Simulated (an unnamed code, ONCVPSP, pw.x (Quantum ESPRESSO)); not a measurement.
Equation-of-state test of one ONCV potential (Al)

aluminium, optimised norm-conserving Vanderbilt (ONCV), made with ONCVPSP 4.0.1.1 (patched build) (LDA (Perdew-Wang 92), scalar-relativistic). Core [Ne], reference 3s2 3p1. Waves: 3s: rc 2.25 bohr, ncon 4, nbas 7, qcut 3.7 1/bohr, 2 projectors, debl 2.3 Ha; 3p: rc 2.75 bohr, ncon 3, nbas 7, qcut 3.4 1/bohr, 2 projectors, debl 2.7 Ha; d scattering state at 0.12 Ha: rc 2.85 bohr, ncon 3, nbas 6, qcut 2.9 1/bohr, 3 projectors, debl 1 Ha. Local part: polynomial inside 2.15 bohr (lpopt 3, dvloc0 3 Ha). Core correction: none.

Crystal test: bcc Al in pw.x 7.5, no spin, 14³ k-points, Fermi–Dirac smearing 0.01 Ry, cutoffs 35/140 Ry. The reference is all-electron LAPW (unnamed code) with the same functional, mesh and smearing; V0 and B0 come from Birch–Murnaghan fits to the pressures at five volumes. Errors are pseudo minus all-electron; Δ is the rms difference of the E(V) curves that follow from these fits, minima aligned, over ±6 % about the mean V0. Mesh and smearing are coarse, so the numbers serve the comparison and aren't converged zero-temperature values; the lattice is a test structure that the element need not adopt.

| V (Å³/atom) | P all-electron (GPa) | P pseudo (GPa) |
| --- | --- | --- |
| 15.411 | 4.35 | 3.48 |
| 15.816 | 2.08 | 1.36 |
| 16.222 | 0.10 | -0.50 |
| 16.628 | -1.63 | -2.13 |
| 17.033 | -3.14 | -3.56 |

All-electron: a0 = 3.191 Å (V0 = 16.24 Å³/atom), B0 = 73.6 GPa.

Pseudopotential: mean pressure error (GPa): -0.62; a0 (Å): 3.182; a0 error (%): -0.28; B0 error (%): -2.4; Δ (meV/atom): 2.2. The largest radius (2.85 bohr) exceeds half the bond length (2.61 bohr), so the spheres overlap, which is one possible source of error among others.

Task: At the middle volume, how do free energy and pressure move when the wave cutoff is lowered (ecutrho kept at four times it)?

Result:

| cutoff (Ry) | shift of F (meV/atom) | shift of P (GPa) |
| --- | --- | --- |
| 16 | +8.2 | +0.15 |
| 21 | +6.4 | +0.10 |
| 28 | +1.7 | -0.04 |

The run at the middle volume (104 k-points, 6 iterations) took about 2.1 s on one core of a shared host (Neoverse-V2, 32 threads, 247 GiB, load 16).
